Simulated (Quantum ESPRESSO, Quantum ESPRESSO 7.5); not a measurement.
# InP, zinc blende or diamond type, strained in the (001) plane: a series in biaxial strain in the plane

Wanted: a table for InP, zinc blende or diamond type, strained in the (001) plane against biaxial strain in the plane, and what can be fitted to it.

Method: plane-wave DFT, PBE, GBRV ultrasoft pseudopotentials, in Quantum ESPRESSO 7.5.

Report form: the programs' logs are mostly left out.

## 1. The structure

Symmetry: F-43m, No. 216, cubic system. Conventional cell: a = 5.960 Å, b = 5.960 Å, c = 5.960 Å, α = 90.00°, β = 90.00°, γ = 90.00°. Nearest to In lie 4 P at 2.58 Å. P has 4 In at 2.58 Å nearest. Farther neighbours are not listed.

Set-up: The cubic cell is relaxed first; each member is held at its strain in the plane while the axis along [001] relaxes. pwcond (ikind = 0) gives the complex bands along [001] at three points across. Fixed occupations.

Members -2, -1, 0, 1 and 2 took the same steps and show in the table alone.

## 2. Relaxing cell and ions of the reference

The bulk crystal is relaxed in cell and atoms; the members are built on its lattice constants.

File ref.vc.in:

```
&control
  prefix = 'ref.vc'
  outdir = './out'
  pseudo_dir = './pseudo'
  nstep = 40
  forc_conv_thr = 0.001
  calculation = 'vc-relax'
/
&system
  ibrav = 0
  nat = 4
  ntyp = 2
  ecutwfc = 50
  ecutrho = 250
  occupations = 'fixed'
/
&electrons
  conv_thr = 1e-10
  mixing_beta = 0.6
  electron_maxstep = 120
/
&ions
/
&cell
  press_conv_thr = 0.2
/
ATOMIC_SPECIES
  In  114.8180  in_pbe_v1.4.uspp.F.UPF
  P   30.9738  p_pbe_v1.5.uspp.F.UPF
CELL_PARAMETERS angstrom
  4.21435641587182 0.00000000000000 0.00000000000000
  0.00000000000000 4.21435641587182 0.00000000000000
  0.00000000000000 0.00000000000000 5.96000000000000
ATOMIC_POSITIONS crystal
  In  0.000000000000 0.000000000000 0.000000000000
  P   0.500000000000 0.000000000000 0.250000000000
  In  0.500000000000 0.500000000000 0.500000000000
  P   0.000000000000 0.500000000000 0.750000000000
K_POINTS automatic
  6 6 6 0 0 0
```

The run is started by

```bash
OMP_NUM_THREADS=1 mpirun -n 4 pw.x -nk 4 -in ref.vc.in > ref.vc.out
```

Run time: 1.8 min. Hardware: 4 MPI ranks of Arm Neoverse V2, shared host; peak memory 0.49 GiB; 7.2 min of CPU time.

Step by step:

```tsv
step	energy less that of the first step (eV)	largest force (eV/Å)	volume (Å³)
1	0.0000	0.0000	105.85
2	-0.0001	0.0000	105.78
3	-0.0001	0.0000	105.67
4	-0.0001	0.0000	105.58
5	-0.0001	0.0000	105.58
6	-0.0001	0.0000	105.58
7	-0.0001	0.0000	105.58
8	-0.0002	0.0000	105.59
9	-0.0001	0.0000	105.59
```

```tsv
cell as run	before	after	change
a (Å)	4.214	4.213	-0.0 %
b (Å)	4.214	4.213	-0.0 %
c (Å)	5.960	5.948	-0.2 %
volume (Å³/atom)	26.46	26.40	-0.2 %
```

The relaxed structure:

```xyz
4
Lattice="4.2134 0.0000 0.0000 0.0000 4.2134 0.0000 0.0000 0.0000 5.9478" Properties=species:S:1:pos:R:3 pbc="T T T"
In    0.0000    0.0000    0.0000
P     2.1067    0.0000    1.4870
In    2.1067    2.1067    2.9739
P     0.0000    2.1067    4.4609
```

 The last row is no step: it is a fresh SCF in the final cell with a new plane-wave basis, +0 meV from the row before.

This step gave:

```
free energy                    : -4055.3717 eV
valence top, on the run's zero : 6.405 eV
```

## 3. Variable-cell relaxation, -4 %

What the set-up leaves free in this member is relaxed.

File m0.relax.in:

```
&control
  prefix = 'm0.relax'
  outdir = './out'
  pseudo_dir = './pseudo'
  nstep = 40
  forc_conv_thr = 0.001
  calculation = 'vc-relax'
/
&system
  ibrav = 0
  nat = 4
  ntyp = 2
  ecutwfc = 50
  ecutrho = 250
  occupations = 'fixed'
/
&electrons
  conv_thr = 1e-10
  mixing_beta = 0.6
  electron_maxstep = 120
/
&ions
/
&cell
  cell_dofree = 'z'
  press_conv_thr = 0.3
/
ATOMIC_SPECIES
  In  114.8180  in_pbe_v1.4.uspp.F.UPF
  P   30.9738  p_pbe_v1.5.uspp.F.UPF
CELL_PARAMETERS angstrom
  4.04488449696000 0.00000000000000 0.00000000000000
  0.00000000000000 4.04488449696000 0.00000000000000
  0.00000000000000 0.00000000000000 5.94780628000000
ATOMIC_POSITIONS crystal
  In  0.000000000000 0.000000000000 0.000000000000
  P   0.500000000000 0.000000000000 0.249999916100
  In  0.500000000000 0.500000000000 0.500000000000
  P   0.000000000000 0.500000000000 0.750000083900
K_POINTS automatic
  6 6 6 0 0 0
```

The run is started by

```bash
OMP_NUM_THREADS=1 mpirun -n 4 pw.x -nk 4 -in m0.relax.in > m0.relax.out
```

Run time: 94 s. Hardware: 4 MPI ranks; peak memory 0.47 GiB; 6.2 min of CPU time.

Step by step:

```tsv
step	energy less that of the first step (eV)	largest force (eV/Å)	volume (Å³)
1	0.0000	0.0000	97.31
2	-0.0204	0.0000	98.09
3	-0.0423	0.0000	99.26
4	-0.0556	0.0000	101.01
5	-0.0557	0.0000	101.15
6	-0.0593	0.0000	101.15
```

```tsv
conventional cell, symmetrised	before	after	change
a (Å)	4.045	4.045	+0.0 %
b (Å)	4.045	4.045	+0.0 %
c (Å)	5.948	6.182	+3.9 %
volume (Å³/atom)	24.33	25.29	+3.9 %
```

 The last row is no step: it is a fresh SCF in the final cell with a new plane-wave basis, -4 meV from the row before.

Numbers from this step:

```
free energy                    : -4055.2724 eV
valence top, on the run's zero : 7.067 eV
```

## 4. SCF with pw.x, -4 %

The self-consistent run of this member.

File m0.scf.in:

```
&control
  prefix = 'm0.scf'
  outdir = './out'
  pseudo_dir = './pseudo'
  calculation = 'scf'
  tprnfor = .true.
/
&system
  ibrav = 0
  nat = 4
  ntyp = 2
  ecutwfc = 40
  ecutrho = 200
  occupations = 'fixed'
  nbnd = 22
/
&electrons
  conv_thr = 1e-09
  mixing_beta = 0.6
  electron_maxstep = 120
/
ATOMIC_SPECIES
  In  114.8180  in_pbe_v1.4.uspp.F.UPF
  P   30.9738  p_pbe_v1.5.uspp.F.UPF
CELL_PARAMETERS angstrom
  4.04488449700000 0.00000000000000 0.00000000000000
  0.00000000000000 4.04488449700000 0.00000000000000
  0.00000000000000 0.00000000000000 6.18236561100000
ATOMIC_POSITIONS crystal
  In  0.000000000000 0.000000000000 0.000000000000
  P   0.500000000000 0.000000000000 0.250000007100
  In  0.500000000000 0.500000000000 0.500000000000
  P   0.000000000000 0.500000000000 0.749999992900
K_POINTS automatic
  6 6 6 0 0 0
```

The run is started by

```bash
OMP_NUM_THREADS=1 mpirun -n 4 pw.x -nk 4 -in m0.scf.in > m0.scf.out
```

Run time: 11 s. Hardware: 4 MPI ranks; peak memory 0.37 GiB; 43 s of CPU time.

This step gave:

* free energy: -4055.1704 eV
* valence top, on the run's zero: 7.068 eV
* conduction bottom, on the run's zero: 7.560 eV
* gap by band count: 0.4926 eV

## 5. Complex bands with pwcond.x, -4 %

pwcond with ikind = 0 solves for the decaying states at each energy.

File m0.cbs.in:

```
&inputcond
  outdir = './out'
  prefixl = 'm0.scf'
  band_file = 'm0.cbs'
  ikind = 0
  ewind = 4.0
  epsproj = 1e-05
  nz1 = 7
  energy0 = 3.0
  denergy = -0.1
/
3
  0.00000000 0.00000000 1.00000000
  0.50000000 0.00000000 1.00000000
  0.50000000 0.50000000 1.00000000
41
```

The run is started by

```bash
OMP_NUM_THREADS=1 mpirun -n 4 pwcond.x -in m0.cbs.in > m0.cbs.out
```

It took 2.7 min on 4 MPI ranks; peak memory 0.34 GiB; 11 min of CPU time.

K across = (0, 0) in the cell's reciprocal vectors; values within 0.0025 1/Å of each other count once, columns are sorted by size at each energy, a dash where no further value was kept. Table of Im kz of the slowest decaying states by energy, zero at the highest filled level of the SCF mesh:

```tsv
energy (eV)	decay 1 (Å⁻¹)	decay 2 (Å⁻¹)	decay 3 (Å⁻¹)
-1.00	0.942	1.48	1.81
-0.80	0.911	1.47	1.83
-0.60	0.879	1.46	1.84
-0.40	0.017	0.846	1.44
-0.20	0.052	0.812	1.43
0.00	0.009	0.061	0.777
0.10	0.061	0.103	0.759
0.30	0.05	0.171	0.722
0.50	0.212	0.684	1.38
0.70	0.24	0.643	1.37
0.90	0.26	0.599	1.35
1.10	0.275	0.552	1.34
1.30	0.285	0.5	1.33
1.50	0.292	0.441	1.31
1.70	0.295	0.322	0.415
1.90	0.138	0.295	0.386
2.00	0.294	0.364	1.27
2.20	0.289	0.307	1.26
2.40	0.224	0.282	1.25
2.60	0.018	0.272	1.23
2.80	0.009	0.258	1.21
3.00	0.241	1.20	1.93
```

K across = (1/2, 0) in the cell's reciprocal vectors; values within 0.0025 1/Å of each other count once, columns are sorted by size at each energy, a dash where no further value was kept. Im kz of the slowest decaying states against energy, zero at the highest filled level of the SCF mesh:

```tsv
energy (eV)	decay 1 (Å⁻¹)	decay 2 (Å⁻¹)	decay 3 (Å⁻¹)
-1.00	0.12	0.479	1.20
-0.90	0.132	0.288	1.19
-0.70	0.15	0.453	1.16
-0.60	0.156	0.527	1.15
-0.40	0.165	0.604	1.12
-0.30	0.168	0.627	1.10
-0.20	0.169	0.645	1.09
0.00	0.17	0.67	1.06
0.10	0.169	0.678	1.04
0.20	0.166	0.685	1.03
0.40	0.159	0.693	1.00
0.50	0.153	0.696	0.987
0.70	0.138	0.698	0.957
0.80	0.128	0.697	0.943
0.90	0.115	0.696	0.928
1.10	0.078	0.693	0.897
1.20	0.045	0.69	0.882
1.30	0.686	0.866	1.78
1.50	0.678	0.835	1.77
1.60	0.674	0.818	1.76
1.80	0.663	0.786	1.75
1.90	0.657	0.769	1.74
2.00	0.65	0.751	1.73
2.20	0.636	0.716	1.72
2.30	0.628	0.698	1.71
2.40	0.62	0.679	1.70
2.60	0.602	0.64	1.69
2.70	0.593	0.619	1.68
2.90	0.573	1.66	1.72
3.00	0.552	0.562	1.65
```

K across = (1/2, 1/2) in the cell's reciprocal vectors; values within 0.0025 1/Å of each other count once, columns are sorted by size at each energy, a dash where no further value was kept. Table of Im kz of the slowest decaying states by energy, zero at the highest filled level of the SCF mesh:

```tsv
energy (eV)	decay 1 (Å⁻¹)	decay 2 (Å⁻¹)	decay 3 (Å⁻¹)
-1.00	0.316	0.341	1.65
-0.90	0.316	0.342	1.65
-0.80	0.315	0.343	1.64
-0.70	0.314	0.343	1.64
-0.60	0.312	0.342	1.63
-0.50	0.309	0.34	1.63
-0.40	0.306	0.339	1.62
-0.20	0.297	0.333	1.61
-0.10	0.292	0.329	1.61
0.00	0.286	0.325	1.60
0.10	0.28	0.32	1.60
0.20	0.273	0.315	1.59
0.30	0.265	0.309	1.59
0.40	0.256	0.303	1.58
0.50	0.247	0.296	1.58
0.60	0.236	0.288	1.57
0.70	0.225	0.279	1.57
0.80	0.213	0.27	1.56
0.90	0.199	0.26	1.56
1.10	0.165	0.237	1.55
1.20	0.145	0.224	1.54
1.30	0.12	0.21	1.53
1.40	0.087	0.194	1.53
1.50	0.023	0.175	1.52
1.60	0.154	1.52	1.72
1.70	0.128	1.51	1.71
1.80	0.094	1.51	1.70
1.90	0.032	1.50	1.70
2.00	1.50	1.69	1.92
2.10	1.49	1.68	1.91
2.20	1.49	1.67	1.90
2.40	1.47	1.66	1.88
2.50	1.47	1.65	1.87
2.60	1.46	1.65	1.87
2.70	1.46	1.64	1.86
2.80	1.45	1.63	1.85
2.90	1.44	1.62	1.84
3.00	1.44	1.61	1.83
```

## 6. Relaxing cell and ions, -3 %

File m1.relax.in:

```
&control
  prefix = 'm1.relax'
  outdir = './out'
  pseudo_dir = './pseudo'
  nstep = 40
  forc_conv_thr = 0.001
  calculation = 'vc-relax'
/
&system
  ibrav = 0
  nat = 4
  ntyp = 2
  ecutwfc = 50
  ecutrho = 250
  occupations = 'fixed'
/
&electrons
  conv_thr = 1e-10
  mixing_beta = 0.6
  electron_maxstep = 120
/
&ions
/
&cell
  cell_dofree = 'z'
  press_conv_thr = 0.3
/
ATOMIC_SPECIES
  In  114.8180  in_pbe_v1.4.uspp.F.UPF
  P   30.9738  p_pbe_v1.5.uspp.F.UPF
CELL_PARAMETERS angstrom
  4.08701871047000 0.00000000000000 0.00000000000000
  0.00000000000000 4.08701871047000 0.00000000000000
  0.00000000000000 0.00000000000000 5.94780628000000
ATOMIC_POSITIONS crystal
  In  0.000000000000 0.000000000000 0.000000000000
  P   0.500000000000 0.000000000000 0.249999916100
  In  0.500000000000 0.500000000000 0.500000000000
  P   0.000000000000 0.500000000000 0.750000083900
K_POINTS automatic
  6 6 6 0 0 0
```

The run is started by

```bash
OMP_NUM_THREADS=1 mpirun -n 4 pw.x -nk 4 -in m1.relax.in > m1.relax.out
```

Elapsed: 96 s, on 4 MPI ranks; peak memory 0.47 GiB.

Relaxation path:

```tsv
step	energy less that of the first step (eV)	largest force (eV/Å)	volume (Å³)
1	0.0000	0.0000	99.35
2	-0.0104	0.0000	99.91
3	-0.0220	0.0000	100.75
4	-0.0300	0.0000	102.01
5	-0.0303	0.0000	102.30
6	-0.0327	0.0000	102.30
```

```tsv
conventional cell, symmetrised	before	after	change
a (Å)	4.087	4.087	-0.0 %
b (Å)	4.087	4.087	-0.0 %
c (Å)	5.948	6.125	+3.0 %
volume (Å³/atom)	24.84	25.58	+3.0 %
```

Final coordinates:

```xyz
4
Lattice="4.0870 0.0000 0.0000 0.0000 4.0870 0.0000 0.0000 0.0000 6.1246" Properties=species:S:1:pos:R:3 pbc="T T T"
In    0.0000    0.0000    0.0000
P     2.0435    0.0000    1.5311
In    2.0435    2.0435    3.0623
P     0.0000    2.0435    4.5934
```

 The last row is no step: it is a fresh SCF in the final cell with a new plane-wave basis, -2 meV from the row before.

Numbers from this step:

* free energy: -4055.3166 eV
* valence top, on the run's zero: 6.886 eV

## 7. Ground state, -3 %

File m1.scf.in:

```
&control
  prefix = 'm1.scf'
  outdir = './out'
  pseudo_dir = './pseudo'
  calculation = 'scf'
  tprnfor = .true.
/
&system
  ibrav = 0
  nat = 4
  ntyp = 2
  ecutwfc = 40
  ecutrho = 200
  occupations = 'fixed'
  nbnd = 22
/
&electrons
  conv_thr = 1e-09
  mixing_beta = 0.6
  electron_maxstep = 120
/
ATOMIC_SPECIES
  In  114.8180  in_pbe_v1.4.uspp.F.UPF
  P   30.9738  p_pbe_v1.5.uspp.F.UPF
CELL_PARAMETERS angstrom
  4.08701871000000 0.00000000000000 0.00000000000000
  0.00000000000000 4.08701871000000 0.00000000000000
  0.00000000000000 0.00000000000000 6.12459050400000
ATOMIC_POSITIONS crystal
  In  0.000000000000 0.000000000000 0.000000000000
  P   0.500000000000 0.000000000000 0.250000015600
  In  0.500000000000 0.500000000000 0.500000000000
  P   0.000000000000 0.500000000000 0.749999984400
K_POINTS automatic
  6 6 6 0 0 0
```

The run is started by

```bash
OMP_NUM_THREADS=1 mpirun -n 4 pw.x -nk 4 -in m1.scf.in > m1.scf.out
```

The job ended after 11 s (4 MPI ranks; peak memory 0.38 GiB).

This step gave:

| Item | Value |
| --- | --- |
| free energy | -4055.2146 eV |
| valence top, on the run's zero | 6.887 eV |
| conduction bottom, on the run's zero | 7.373 eV |
| gap by band count | 0.4854 eV |

## 8. Complex bands with pwcond.x, -3 %

m1.cbs.in is the input of step 5 with these lines changed:

```diff
@@ -2,4 +2,4 @@
   outdir = './out'
-  prefixl = 'm0.scf'
-  band_file = 'm0.cbs'
+  prefixl = 'm1.scf'
+  band_file = 'm1.cbs'
   ikind = 0
```

The run is started by

```bash
OMP_NUM_THREADS=1 mpirun -n 4 pwcond.x -in m1.cbs.in > m1.cbs.out
```

The job ended after 2.1 min (4 MPI ranks; peak memory 0.29 GiB).

K across = (0, 0) in the cell's reciprocal vectors; values within 0.0025 1/Å of each other count once, columns are sorted by size at each energy, a dash where no further value was kept. Table of Im kz of the slowest decaying states by energy, zero at the highest filled level of the SCF mesh:

```tsv
energy (eV)	decay 1 (Å⁻¹)	decay 2 (Å⁻¹)	decay 3 (Å⁻¹)
-1.00	0.921	1.46	1.87
-0.80	0.89	1.45	1.89
-0.60	0.858	1.44	1.91
-0.40	0.825	1.42	1.95
-0.20	0.036	0.792	1.41
0.00	0.01	0.052	0.757
0.10	0.054	0.104	0.739
0.30	0.046	0.173	0.702
0.50	0.214	0.663	1.36
0.70	0.243	0.622	1.35
0.90	0.264	0.578	1.33
1.10	0.279	0.531	1.32
1.30	0.29	0.478	1.31
1.50	0.296	0.417	1.29
1.70	0.3	0.341	1.28
1.90	0.087	0.3	0.345
2.00	0.299	0.323	1.25
2.20	0.263	0.295	1.24
2.40	0.166	0.288	1.22
2.60	0.278	1.21	1.92
2.80	0.265	1.19	1.90
3.00	0.015	0.248	1.18
```

## 9. Relaxing cell and ions, 3 %

File m7.relax.in:

```
&control
  prefix = 'm7.relax'
  outdir = './out'
  pseudo_dir = './pseudo'
  nstep = 40
  forc_conv_thr = 0.001
  calculation = 'vc-relax'
/
&system
  ibrav = 0
  nat = 4
  ntyp = 2
  ecutwfc = 50
  ecutrho = 250
  occupations = 'fixed'
/
&electrons
  conv_thr = 1e-10
  mixing_beta = 0.6
  electron_maxstep = 120
/
&ions
/
&cell
  cell_dofree = 'z'
  press_conv_thr = 0.3
/
ATOMIC_SPECIES
  In  114.8180  in_pbe_v1.4.uspp.F.UPF
  P   30.9738  p_pbe_v1.5.uspp.F.UPF
CELL_PARAMETERS angstrom
  4.33982399153000 0.00000000000000 0.00000000000000
  0.00000000000000 4.33982399153000 0.00000000000000
  0.00000000000000 0.00000000000000 5.94780628000000
ATOMIC_POSITIONS crystal
  In  0.000000000000 0.000000000000 0.000000000000
  P   0.500000000000 0.000000000000 0.249999916100
  In  0.500000000000 0.500000000000 0.500000000000
  P   0.000000000000 0.500000000000 0.750000083900
K_POINTS automatic
  6 6 6 0 0 0
```

The run is started by

```bash
OMP_NUM_THREADS=1 mpirun -n 4 pw.x -nk 4 -in m7.relax.in > m7.relax.out
```

Elapsed: 2.7 min, on 4 MPI ranks; peak memory 0.5 GiB.

The steps of the relaxation:

```tsv
step	energy less that of the first step (eV)	largest force (eV/Å)	volume (Å³)
1	0.0000	0.0000	112.02
2	-0.0059	0.0000	111.58
3	-0.0116	0.0000	111.10
4	-0.0183	0.0000	110.38
5	-0.0244	0.0000	109.29
6	-0.0258	0.0000	108.44
7	-0.0258	0.0000	108.45
8	-0.0253	0.0000	108.45
```

```tsv
conventional cell, symmetrised	before	after	change
a (Å)	4.340	4.340	+0.0 %
b (Å)	4.340	4.340	+0.0 %
c (Å)	5.948	5.758	-3.2 %
volume (Å³/atom)	28.01	27.11	-3.2 %
```

The relaxed structure:

```cif
data_structure
_symmetry_space_group_name_H-M 'P 1'
_symmetry_Int_Tables_number 1
_cell_length_a 4.3398
_cell_length_b 4.3398
_cell_length_c 5.7580
_cell_angle_alpha 90.000
_cell_angle_beta 90.000
_cell_angle_gamma 90.000
_cell_volume 108.45
loop_
_atom_site_label
_atom_site_type_symbol
_atom_site_fract_x
_atom_site_fract_y
_atom_site_fract_z
_atom_site_occupancy
In1 In 0.00000 0.00000 0.00000 1
P2 P 0.50000 0.00000 0.25000 1
In3 In 0.50000 0.50000 0.50000 1
P4 P 0.00000 0.50000 0.75000 1
```

 The last row is no step: it is a fresh SCF in the final cell with a new plane-wave basis, +1 meV from the row before.

Read from the output:

| Quantity | Value |
| --- | --- |
| free energy | -4055.3258 eV |
| valence top, on the run's zero | 6.253 eV |

[end of part 1 of 2]

[Logs are printed without paths, hosts, clocks, repeated set-up lines and the standing remarks that a program may print on its own settings, such as how far it seeks lower states.]

[Hosts, paths, dates, database ids (printed as entryN), source tags and the programs' standing remarks are cut or masked in the printed files.]

[Maps of the electrostatic potential energy from the unnamed code leave out the sawtooth potential of an applied field or a dipole correction, so their vacuum need not be flat; planar profiles and work functions include it.]
